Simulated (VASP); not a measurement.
# MgSe in VASP: one cell, several levels of theory

MgSe (zincblende), under -1.0 % biaxial strain in x and y, free along z is computed at one geometry. Runs: PBE, r2SCAN. The results are then set beside those of the unnamed code for the same cell. This is a trial cell built on a prototype, not taken from a measured structure, and it needn't be the compound's ground state.

Program: VASP 6.6.1. PAW datasets, plane waves. Spin-unpolarised throughout. Whether this structure exists isn't addressed.

### Step 1. The system as given

The cell comes from an earlier relaxation with r2SCAN in another program, then strained, with the atoms relaxed again.

Space group I-4m2 (No. 119), tetragonal; a = 4.163 Å, c = 6.027 Å in the conventional setting, 26.11 Å³ an atom. Around Mg lie 4 Se at 2.57 Å; around Se lie 4 Mg at 2.57 Å.

Structure file:

Space group I-4m2 (No. 119). a = 4.163 Å, b = 4.163 Å, c = 6.027 Å, α = 90.00°, β = 90.00°, γ = 90.00°
```
atom  site  symmetry       x       y       z
  Mg    2a      -4m2  0.0000  0.0000  0.0000
  Se    2d      -4m2  0.5000  0.0000  0.2500
```

### Step 2. Single point with PBE

INCAR

```
ENCUT = 520.000000
SIGMA = 0.020000
EDIFF = 1.00e-07
GGA = PE
PREC = Accurate
IBRION = -1
ISIF = 2
ISMEAR = -1
NBANDS = 11
NELM = 120
NSW = 0
LASPH = .TRUE.
LCHARG = .TRUE.
LELF = .TRUE.
LWAVE = .FALSE.
LREAL = .FALSE.
```

KPOINTS

```
KPOINTS created by Atomic Simulation Environment
0
Gamma
8 8 8
0 0 0
```

KPOINTS_OPT

```
special points
6
Reciprocal
0.0000000000 0.0000000000 0.0000000000 1
-0.5000000000 -0.5000000000 0.0000000000 1
-0.3750000000 -0.3750000000 0.2500000000 1
-0.3750000000 0.0000000000 0.3750000000 1
0.0000000000 0.0000000000 0.5000000000 1
-0.5000000000 -0.2500000000 0.2500000000 1
```

POSCAR

```
Mg Se
 1.0000000000000000
     0.0000000000000000    2.9438060713000000    3.0133381735999998
     2.9438060713000000    0.0000000000000000    3.0133381735999998
     2.9438060713000000    2.9438060713000000    0.0000000000000000
 Mg  Se
   1   1
Cartesian
  0.0000000000000000  0.0000000000000000  0.0000000000000000
  1.4719030356500000  1.4719030356500000  1.5066690867999999
```

The run uses the recommended PBE PAW datasets (8 valence electrons a neutral cell).

Started as:

```console
> mpirun -np 1 vasp_std
```

Standard output, without the iteration lines:

```text
POSCAR found type information on POSCAR MgSe
 POSCAR found :  2 types and       2 ions
 LDA part: xc-table for (Slater+PW92), standard interpolation
 POSCAR, INCAR and KPOINTS ok, starting setup
 FFT: planning ... GRIDC
 FFT: planning ... GRID_SOFT
 FFT: planning ... GRID
 WAVECAR not read
 entering main loop
 Start KPOINTS_OPT (optional k-point list driver)
k-point batch [1-6\6]
```

OSZICAR:

```text
N       E                     dE             d eps       ncg     rms          rms(c)
DAV:   1     0.235671536067E+02    0.23567E+02   -0.32068E+03  1314   0.558E+02
DAV:   2    -0.610918729915E+01   -0.29676E+02   -0.28578E+02  1565   0.941E+01
DAV:   3    -0.785163406583E+01   -0.17424E+01   -0.17403E+01  1609   0.247E+01
DAV:   4    -0.786288876643E+01   -0.11255E-01   -0.11254E-01  1521   0.236E+00
DAV:   5    -0.786298430201E+01   -0.95536E-04   -0.95535E-04  1577   0.212E-01    0.300E+00
DAV:   6    -0.754119078684E+01    0.32179E+00   -0.67235E-01  1412   0.291E+00    0.182E+00
DAV:   7    -0.750660429930E+01    0.34586E-01   -0.25607E-01  1508   0.194E+00    0.102E+00
DAV:   8    -0.751203884749E+01   -0.54345E-02   -0.14301E-02  1460   0.624E-01    0.371E-01
DAV:   9    -0.751178981072E+01    0.24904E-03   -0.52323E-04  1537   0.110E-01    0.194E-01
DAV:  10    -0.751189868941E+01   -0.10888E-03   -0.52457E-04  1427   0.963E-02    0.271E-02
DAV:  11    -0.751190884763E+01   -0.10158E-04   -0.60975E-05  1511   0.308E-02    0.278E-02
DAV:  12    -0.751191048755E+01   -0.16399E-05   -0.72058E-06  1550   0.116E-02    0.247E-03
DAV:  13    -0.751191053466E+01   -0.47107E-07   -0.11911E-07  1556   0.183E-03
   1 F= -.75119105E+01 E0= -.75119105E+01  d E =-.248938E-10
       N       E                     dE             ncg
DAV:   1     0.115224753491E+04   -0.12748E+04      132
DAV:   2     0.979052279382E+03   -0.17320E+03      158
DAV:   3     0.967436739412E+03   -0.11616E+02      168
DAV:   4     0.967347527752E+03   -0.89212E-01      164
DAV:   5     0.967346958715E+03   -0.56904E-03      156
DAV:   6     0.967346950437E+03   -0.82777E-05      175
DAV:   7     0.967346950289E+03   -0.14798E-06      153
DAV:   8     0.967346950286E+03   -0.29445E-08      149
```

The lines after F= are the extra pass for the points of KPOINTS_OPT, at fixed density; their E is not a total energy.

OUTCAR, selected sections:

```text
k-points           NKPTS =     59   k-points in BZ     NKDIM =     59   number of bands    NBANDS=     11

   NELECT =       8.0000    total number of electrons

   dimension x,y,z NGX =    32 NGY =   32 NGZ =   32
   dimension x,y,z NGXF=    64 NGYF=   64 NGZF=   64

  energy-cutoff  :      520.00
  volume of cell :       52.23
      direct lattice vectors                 reciprocal lattice vectors
     0.000000000  2.943806071  3.013338174    -0.169848145  0.169848145  0.165928937
     2.943806071  0.000000000  3.013338174     0.169848145 -0.169848145  0.165928937
     2.943806071  2.943806071  0.000000000     0.169848145  0.169848145 -0.165928937

 k-points in reciprocal lattice and weights: KPOINTS created by Atomic Simulation Env
   0.00000000  0.00000000  0.00000000       0.002
   0.12500000  0.00000000  0.00000000       0.016
   0.25000000  0.00000000  0.00000000       0.016
   0.37500000 -0.00000000  0.00000000       0.016
   0.50000000  0.00000000  0.00000000       0.008
   0.12500000  0.12500000  0.00000000       0.004
   0.25000000  0.12500000  0.00000000       0.016
   0.37500000  0.12500000  0.00000000       0.016
[... 51 more k-points ...]

 E-fermi :   1.1142

 k-point     1 :       0.0000    0.0000    0.0000
  band No.  band energies     occupation
      1     -10.9133      2.00000
      2       0.6647      2.00000
      3       0.7319      2.00000
      4       0.7319      2.00000
      5       3.3757      0.00000
      6       7.8342      0.00000
      7       7.8463      0.00000
      8       7.8463      0.00000
      9      10.8070      0.00000
     10      11.2101      0.00000
     11      12.4214      0.00000

 k-point     2 :       0.1250    0.0000    0.0000
  band No.  band energies     occupation
      1     -10.8395      2.00000
      2      -0.0662      2.00000
      3       0.6204      2.00000
      4       0.6777      2.00000
      5       4.1154      0.00000
      6       7.6725      0.00000
      7       8.0077      0.00000
      8       8.0302      0.00000
      9      10.3164      0.00000
     10      10.6230      0.00000
     11      12.4288      0.00000

 k-point     3 :       0.2500    0.0000    0.0000
  band No.  band energies     occupation
      1     -10.6499      2.00000
      2      -1.2729      2.00000
      3       0.4693      2.00000
      4       0.5559      2.00000
      5       4.9108      0.00000
      6       7.8608      0.00000
      7       8.0679      0.00000
      8       8.1685      0.00000
      9      10.4137      0.00000
     10      10.4965      0.00000
     11      11.6312      0.00000

 k-point     4 :       0.3750   -0.0000    0.0000
  band No.  band energies     occupation
      1     -10.4410      2.00000
      2      -2.1802      2.00000
      3       0.3328      2.00000
      4       0.4452      2.00000
      5       4.9972      0.00000
      6       7.7067      0.00000
      7       7.9050      0.00000
      8       8.6681      0.00000
      9      11.5587      0.00000
     10      11.6632      0.00000
     11      11.8229      0.00000

 k-point     5 :       0.5000    0.0000    0.0000
  band No.  band energies     occupation
      1     -10.3475      2.00000
      2      -2.5166      2.00000
      3       0.2798      2.00000
      4       0.4022      2.00000
      5       4.9474      0.00000
      6       7.5582      0.00000
      7       7.7561      0.00000
      8       8.9194      0.00000
      9      12.3150      0.00000
     10      13.4136      0.00000
     11      13.6205      0.00000

 k-point     6 :       0.1250    0.1250    0.0000
  band No.  band energies     occupation
      1     -10.8181      2.00000
      2      -0.1104      2.00000
      3       0.5413      2.00000
      4       0.5413      2.00000
      5       4.3612      0.00000
      6       7.2765      0.00000
      7       8.2972      0.00000
      8       8.2972      0.00000
      9       9.2571      0.00000
     10      11.4545      0.00000
     11      13.3391      0.00000

 k-point     7 :       0.2500    0.1250    0.0000
  band No.  band energies     occupation
      1     -10.6692      2.00000
      2      -0.9867      2.00000
      3       0.3587      2.00000
      4       0.3706      2.00000
      5       5.1863      0.00000
      6       7.0606      0.00000
      7       8.0499      0.00000
      8       8.6651      0.00000
      9       9.4494      0.00000
     10      11.4499      0.00000
     11      12.9180      0.00000

 k-point     8 :       0.3750    0.1250    0.0000
  band No.  band energies     occupation
      1     -10.4645      2.00000
      2      -1.8814      2.00000
      3       0.0935      2.00000
      4       0.2656      2.00000
      5       5.5117      0.00000
      6       7.1107      0.00000
      7       8.1771      0.00000
      8       8.5199      0.00000
      9      10.7200      0.00000
     10      12.2990      0.00000
     11      12.4448      0.00000

 k-point     9 :       0.5000    0.1250    0.0000
  band No.  band energies     occupation
      1     -10.3257      2.00000
      2      -2.3682      2.00000
      3      -0.1357      2.00000
      4       0.2752      2.00000
      5       5.5259      0.00000
      6       6.9332      0.00000
      7       8.2004      0.00000
      8       9.1538      0.00000
      9      11.6711      0.00000
     10      13.0846      0.00000
     11      13.3365      0.00000

 k-point    10 :      -0.3750    0.1250    0.0000
  band No.  band energies     occupation
      1     -10.3530      2.00000
      2      -2.2686      2.00000
      3      -0.2152      2.00000
      4       0.3927      2.00000
      5       5.5859      0.00000
      6       7.1089      0.00000
      7       8.1102      0.00000
      8       8.9188      0.00000
      9      11.3122      0.00000
     10      12.1717      0.00000
     11      13.4758      0.00000

 k-point    11 :      -0.2500    0.1250    0.0000
  band No.  band energies     occupation
      1     -10.5253      2.00000
      2      -1.6271      2.00000
      3      -0.0945      2.00000
      4       0.5610      2.00000
      5       5.5727      0.00000
      6       7.4845      0.00000
      7       7.9886      0.00000
      8       8.2801      0.00000
      9       9.8760      0.00000
     10      11.9445      0.00000
     11      12.6275      0.00000

 k-point    12 :      -0.1250    0.1250    0.0000
  band No.  band energies     occupation
      1     -10.7242      2.00000
      2      -0.7257      2.00000
      3       0.2335      2.00000
      4       0.6849      2.00000
      5       4.9087      0.00000
      6       7.3582      0.00000
      7       8.2034      0.00000
      8       8.2591      0.00000
      9       9.6983      0.00000
     10      10.8579      0.00000
     11      12.9914      0.00000

 k-point    13 :       0.2500    0.2500    0.0000
  band No.  band energies     occupation
      1     -10.5736      2.00000
      2      -1.2268      2.00000
      3       0.1400      2.00000
      4       0.1400      2.00000
      5       5.2928      0.00000
      6       6.4446      0.00000
      7       8.3466      0.00000
      8       9.4523      0.00000
      9       9.4523      0.00000
     10      12.1844      0.00000
     11      14.9876      0.00000

 k-point    14 :       0.3750    0.2500    0.0000
  band No.  band energies     occupation
      1     -10.4098      2.00000
      2      -1.7571      2.00000
      3      -0.2043      2.00000
      4      -0.0046      2.00000
      5       5.2595      0.00000
      6       6.5320      0.00000
      7       8.3192      0.00000
      8       9.7385      0.00000
      9      10.7511      0.00000
     10      12.9468      0.00000
     11      14.2737      0.00000

 k-point    15 :       0.5000    0.2500    0.0000
  band No.  band energies     occupation
      1     -10.2704      2.00000
      2      -2.0857      2.00000
      3      -0.7243      2.00000
      4       0.0008      2.00000
      5       5.3923      0.00000
      6       7.1746      0.00000
      7       8.4715      0.00000
      8       9.3987      0.00000
      9      11.4698      0.00000
     10      13.4375      0.00000
     11      14.3805      0.00000

 k-point    16 :      -0.3750    0.2500    0.0000
  band No.  band energies     occupation
      1     -10.2480      2.00000
      2      -2.0645      2.00000
      3      -1.0503      2.00000
      4       0.1529      2.00000
      5       5.7787      0.00000
      6       7.3288      0.00000
      7       8.9285      0.00000
      8       9.0443      0.00000
      9      11.1328      0.00000
     10      11.3747      0.00000
     11      14.2696      0.00000

[... the tables of k-points 17 to 59 left out ...]

  Total        0.5124864      0.5124864      0.3714706      0.0000000     -0.0000000      0.0000000
  in kB       15.7215975     15.7215975     11.3956419      0.0000000     -0.0000000      0.0000000
  external PRESSURE =      14.2796123 kB  Pullay stress =       0.0000000 kB

 POSITION                                       TOTAL-FORCE (eV/Angst)
 -----------------------------------------------------------------------------------
      0.00000      0.00000      0.00000        -0.000000     -0.000000      0.000000
      1.47190      1.47190      1.50667         0.000000      0.000000     -0.000000
 -----------------------------------------------------------------------------------
    total drift:                               -0.000000     -0.000000     -0.000000

  FREE ENERGIE OF THE ION-ELECTRON SYSTEM (eV)
  ---------------------------------------------------
  free  energy   TOTEN  =        -7.5119105347 eV

  energy  without entropy=       -7.5119105346  energy(sigma->0) =       -7.51191053
```

Hardware: 1 MPI rank of Intel Xeon Platinum 8488C, shared host.

The levels at the points of KPOINTS_OPT are read from vasprun.xml.

Levels at the named points, in eV from the top of band v (v: the last filled band by count, c: the next):

```csv
point,v−1,v,c,c+1
Γ,0.00,0.00,2.64,7.10
X,-1.06,-1.06,3.44,4.99
U,-1.96,-0.83,4.35,6.50
K,-1.97,-0.95,4.25,6.31
L,-0.45,-0.33,4.22,6.83
W,-1.91,-1.43,5.24,7.17
```

Gap with PBE: 2.64 eV, direct (Γ). Pressure: 1.43 GPa; the forces vanish within 0.01 eV/Å.

Axes a, b and c in the maps are those of this run's conventional cell (a, b, c = 4.163, 4.163, 6.027 Å).

Density in a lattice plane of the grid's cell (edges 4.16 and 6.03 Å, at 0.000 of the third edge), which holds Mg and Se.

Ten even steps from '0' (-0.21 e/Å³) to '9' (0.85 e/Å³):
```
2222222222222222
2222222222222222
2222222222222222
2222222222222222
2222222222222222
2222222222222222
2222222222222222
2222222222222222
2222222222222222
2222222333222222
2222234454432222
2222346787643222
2223469999964322
2223589646985322
2234698303896432
2234699646996432
2234589999985432
2223457787754322
2223344454443322
2222233333332222
```
Columns run along the first of these edges and rows up along the second, over one cell in 16 and 20 even steps from the bottom left corner. Atoms in the plane (fractional): Mg at (0.00, 0.00), Se at (0.50, 0.25).

ELF in the same plane.

Values, 12 rows by 8 columns:
```
0.01 0.03 0.09 0.14 0.17 0.14 0.09 0.03
0.12 0.11 0.07 0.03 0.02 0.03 0.07 0.11
0.11 0.09 0.05 0.02 0.01 0.02 0.05 0.09
0.05 0.04 0.03 0.02 0.02 0.02 0.03 0.04
0.02 0.02 0.03 0.09 0.17 0.09 0.03 0.02
0.01 0.02 0.18 0.52 0.65 0.52 0.18 0.02
0.02 0.14 0.57 0.80 0.84 0.80 0.57 0.14
0.05 0.37 0.76 0.82 0.74 0.82 0.76 0.37
0.11 0.57 0.85 0.76 0.34 0.76 0.85 0.57
0.11 0.67 0.89 0.87 0.74 0.87 0.89 0.67
0.02 0.57 0.86 0.87 0.84 0.87 0.86 0.57
0.00 0.04 0.48 0.64 0.65 0.64 0.48 0.04
```
Columns run along the first of these edges and rows up along the second, over one cell in 8 and 12 even steps from the bottom left corner. Atoms in the plane (fractional): Mg at (0.00, 0.00), Se at (0.50, 0.25).

Both are smooth fields of the valence electrons: close to the nuclei they are not physical.

The highest ELF values outside the cores: 0.90 on the Se–Mg line, 0.9 Å from Se.

[end of part 1 of 2]

Wall time of the runs with 2 atoms in the input: PBE single point, 21 s; r2SCAN single point, 65 s. They ran on one MPI rank of Intel Xeon Platinum 8488C. Each time covers all that its run computed. The machines were shared with other jobs.
